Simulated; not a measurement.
# B started on a N site in zincblende BN, 64 atoms, charge −1

All numbers come from an electronic-structure code (PAW, plane waves, no spin–orbit coupling) at the single k point (¼, ¼, ¼) without its symmetry partners. The atoms were relaxed with PBEsol in a fixed cell; other functionals are single points on those atoms unless said otherwise. The valence top and gap of the host come from its small cell on a dense mesh, with the band extrema sought between the mesh points, lined up by the mean potential, PBEsol gap 4.30 eV, HSE06 gap 5.80 eV. The charge correction uses an assumed dielectric constant of 7.1.

Cell: a = 7.212 Å, b = 7.212 Å, c = 7.212 Å, α = 90.00°, β = 90.00°, γ = 90.00°.

Nearest atoms after relaxation, from the placed atom (for vacancies from the middle of the vacant sites): B at 1.59 Å, B at 1.60 Å, B at 1.61 Å, B at 1.69 Å, N at 2.52 Å, N at 2.52 Å, N at 2.53 Å, N at 2.58 Å.

Chemical potentials μ are those of reference phases of the elements at zero temperature by the same functional (the usual solids, diamond for C, grey Sn, and the molecules H2, N2, O2, F2, Cl2, Br2 and S8).

```tsv
functional	E(defect) − E(host) − Σ nμ + q·E_VBM (eV)	monopole (eV)	alignment (eV)	formation energy at E_F = VBM (eV)	moment (μB)	wall time, shared host
PBEsol	9.31	0.40	0.14	9.85	1.0	37 s on 7 threads of Neoverse-V2 (relaxation)
HSE06	10.17	0.40	0.14	10.71	1.0	110 s on 7 threads of Neoverse-V2
```

Question: How does the monopole term follow by hand for this cubic cell?

Answer: q²·α·e²/(4πε₀)/(2εL) with the Madelung constant α = 2.837 and e²/4πε₀ = 14.40 eV·Å: 1 × 2.837 × 14.40 / (2 × 7.1 × 7.212) = 0.40 eV.

HSE06 one-electron levels near the gap (the ten most localised at most), from the host's valence top, not corrected for the charge's images:

```
level (eV)  spin  filling  atoms sharing it  element of the atom with most weight
      1.10    up     1.00               6.6                                     B
      1.31    up     1.00               8.1                                     B
      1.32  down     1.00               5.9                                     B
      1.34    up     1.00               7.0                                     B
      1.58  down     1.00               7.0                                     B
      3.61  down     0.00               6.2                                     B
```

All elements are taken at their own reference at once; growth conditions shift these energies, within the limits that competing phases set.

One k point and a cell of this size can leave errors of several tenths of an eV in such numbers.
